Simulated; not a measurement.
The elements of this relaxed trial crystal are hidden behind letters.

```
lattice vectors (Å)
   2.2266    1.2855   18.3038
  -2.2266    1.2855   18.3038
   0.0000   -2.5710   18.3038
fractional positions
X 0.6021 0.6021 0.6021
X 0.1985 0.1985 0.1985
Z 0.0025 0.0025 0.0025
Z 0.7976 0.7976 0.7976
Z 0.4000 0.4000 0.4000
Q 0.6534 0.6534 0.6534
Q 0.2497 0.2497 0.2497
Q 0.8464 0.8464 0.8464
Q 0.4488 0.4488 0.4488
Q 0.0512 0.0512 0.0512
```

The calculation used DFT PBE, scalar-relativistic, plane waves, PAW. Plane waves to 420 eV, a 6×6×6 mesh through Γ for the 10-atom cell and 0.02 eV Gaussian smearing; no spin polarisation.

| Property | Result |
| --- | --- |
| Space group | R3m (No. 160) |
| Conventional cell | a = 4.453 Å, c = 54.911 Å |
| Volume per atom | 31.43 Å³ |
| Density | 4.66 g/cm³ |
| Formation energy | −0.620 eV/atom |
| Gap on the 6×6×6 mesh of the 10-atom cell | 1.27 eV |

Energies are uncorrected and count from the elements' standard states at the same level.

**Question.** X is an s-block element of period 3, Z is a d-block element of period 4 and Q is a p-block element of period 5. Which elements are they?

**Answer.** X = Mg, Z = Zn, Q = Te, so the formula is Mg2Zn3Te5. Density times volume gives a mean mass of 4.66 × 31.43/1.6605 = 88.2 u per atom, and this set has 88.3 u. Among the elements that the hints allow, noble gases aside, only these give it. Mg on its first site is surrounded by 4 Te at 2.77–2.82 Å; Zn on its first site has 4 Te at 2.67–2.71 Å; around Te on its first site lie 3 Zn at 2.71 Å and 1 Mg at 2.82 Å; 7 more sites not described.

These runs have no spin–orbit coupling, which can matter for Te. Kohn–Sham gaps at this level usually fall short of measured ones. The missing spin–orbit coupling can work the other way here. A later test with randomly moved atoms came back to the same energy, though modes that don't fit the test's cell weren't probed.

Wall time of the runs with 10 atoms in the input, where recorded: PBE single point, 19 s; PBE cell relaxation, 66 s. They ran on 4 threads of Arm Neoverse V2. Launch command: `dft run input.yaml --threads 4 --pin off --max-ram 8192MiB --backend cpu --events-out ev --progress --plain --runs-dir out`. The times give a sense of scale, and aren't a controlled comparison. The hosts were shared, so the times are rough. The program was a development build.
